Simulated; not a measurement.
# Relaxing TiS₂ in the fluorite type

First guess:

```yaml
crystal:
  lattice:
    - [0.00000, 2.72274, 2.72274]
    - [2.72274, 0.00000, 2.72274]
    - [2.72274, 2.72274, 0.00000]
  atoms:
    - { symbol: Ti, position: [0.00000, 0.00000, 0.00000] }
    - { symbol: S, position: [0.25000, 0.25000, 0.25000] }
    - { symbol: S, position: [0.75000, 0.75000, 0.75000] }
```

Method: DFT, PBE, PAW with the program's default frozen-core files, scalar-relativistic.

Cell and atoms relax within the symmetry of the start on a 10×10×10 k mesh with 0.05 eV Fermi–Dirac smearing.

The start is built from a prototype, known or not as a phase of this compound; the cutoff is 420 eV.

Q: What is the pressure of the first guess?

A: 51.1 GPa.

Q: What does it relax to?

A: a = 5.993 Å, b = 5.993 Å, c = 5.993 Å, α = 90.00°, β = 90.00°, γ = 90.00° (conventional cell), 17.94 Å³ per atom:
Space group Fm-3m (No. 225). a = 5.993 Å, b = 5.993 Å, c = 5.993 Å, α = 90.00°, β = 90.00°, γ = 90.00°
```json
{"atom": "Ti", "site": "4a", "symmetry": "m-3m", "x": "0.0000", "y": "0.0000", "z": "0.0000"}
{"atom": "S", "site": "8c", "symmetry": "-43m", "x": "0.2500", "y": "0.7500", "z": "0.7500"}
```

Q: How much energy does the relaxation release?

A: 569 meV/atom.

Time and hardware: the run behind this (3 atoms in its input) needed 7.3 s of wall time on one thread (processor not recorded). The program was a development build.
